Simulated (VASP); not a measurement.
# VASP 6.6.1 run: RbCl

INCAR

```
LREAL = .FALSE.
EDIFF = 1E-7
LASPH = .TRUE.
ISPIN = 2
SIGMA = 0.01
NSW = 0
ALGO = Normal
PREC = Accurate
METAGGA = R2SCAN
NBANDS = 15
MAGMOM = 1
LWAVE = .FALSE.
IBRION = -1
LCHARG = .FALSE.
ISMEAR = 0
ISIF = 2
NELM = 54
ENCUT = 520
```

KPOINTS

```
KPOINTS created by Atomic Simulation Environment
0
Gamma
6 6 6
0 0 0
```

POSCAR

```
Rb Cl
 1.0000000000000000
     0.0000000000000000    3.1405221775999999    3.1405221775999999
     3.1405221775999999    0.0000000000000000    3.1405221775999999
     3.1405221775999999    3.1405221775999999    0.0000000000000000
 Rb  Cl
   1   1
Cartesian
  0.0000000000000000  0.0000000000000000  0.0000000000000000
  3.1405221775999999  3.1405221775999999  3.1405221775999999
```

The recommended PBE PAW datasets give the neutral cell 16 valence electrons.

Command

```
mpirun -np 1 vasp_std
```

Task: How does this run end, and what does it give?

Result: VASP stopped before the first electronic step.

Standard output (part)

```
POSCAR found type information on POSCAR RbCl
 POSCAR found :  2 types and       2 ions
|     EEEEEEE  RRRRRR   RRRRRR   OOOOOOO  RRRRRR      ###     ###     ###     |
|     E        R     R  R     R  O     O  R     R     ###     ###     ###     |
|     E        R     R  R     R  O     O  R     R     ###     ###     ###     |
|     EEEEE    RRRRRR   RRRRRR   O     O  RRRRRR       #       #       #      |
|     E        R    R   R    R   O     O  R    R      ###     ###     ###     |
|     EEEEEEE  R     R  R     R  OOOOOOO  R     R     ###     ###     ###     |
|     ERROR: You have set 1 value(s) for MAGMOM; however for                  |
|     spin-polarized calculations (ISPIN=2), MAGMOM has to be a list of       |
|     NIONS values. NIONS=2 in your calculation.                              |
|       ---->  I REFUSE TO CONTINUE WITH THIS SICK JOB ... BYE!!! <----       |
```

The fault: too few starting moments.

The VASP run behind this (2 atoms in its input) lasted 0.8 s of wall time on one MPI rank of Intel Xeon Platinum 8488C. The host was shared with other jobs.
